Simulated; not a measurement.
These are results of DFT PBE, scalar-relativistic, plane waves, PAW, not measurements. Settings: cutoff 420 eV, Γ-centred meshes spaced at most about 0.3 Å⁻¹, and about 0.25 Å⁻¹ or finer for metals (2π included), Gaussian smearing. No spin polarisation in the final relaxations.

All energies are static (0 K, no zero-point motion).

Two forms of InAsS₃ were relaxed alike.

A. Space group Pm-3m (No. 221), cubic, a = 4.808 Å. In is surrounded by 12 S at 3.40 Å; around As lie 6 S at 2.40 Å; around S lie 2 As at 2.40 Å, 4 In at 3.40 Å and 8 S at 3.40 Å.

B. Space group P4mm (No. 99), tetragonal, a = 4.543 Å, c = 6.185 Å. Around In lie 1 S at 2.37 Å and 4 S at 2.62 Å; As is surrounded by 4 S at 2.54 Å; S on a site of symmetry 2mm has 2 As at 2.54 Å and 2 In at 2.62 Å; S on a site of symmetry 4mm has 1 In at 2.37 Å.

Task: Which would you expect to be lower, and how large is the difference?

Result: B is lower, by 225 meV/atom. A has the cubic perovskite type, space group Pm-3m (No. 221), 22.2 Å³/atom and no gap on its mesh; B has space group P4mm (No. 99), 25.5 Å³/atom and no gap. Counting S atoms around As and In (those within 1.25 times the shortest such distance or 1.15 times the sum of covalent radii; a plus sign parts nearer from farther groups; the shortest distance is added where it is long for a bond), A has In 12 from 3.4 Å, As 6 and B has In 1+4, As 4. Both come from invented guesses. A third cell relaxed alike, in R3m, lies 20 meV/atom below the lower of the two.

Weakly bound directions are ill-defined at this level, which has no dispersion term (P4mm), and this can change margins and order among such cells. The zero gap of P4mm may come from the functional, which often closes small gaps. Cells relaxed within their symmetry can be saddle points.

Cost: 3 of the runs behind this (PBE cell relaxation; inputs of 5 atoms) needed 50 s to 3.6 min of wall time each, on one thread of Intel Xeon at 2.7 GHz. Launch command: `dft run input.yaml --threads 1 --pin off --max-ram 2560MiB --backend cpu --events-out ev --progress --plain --runs-dir out`. The hosts were shared with other jobs. The program was a development build.
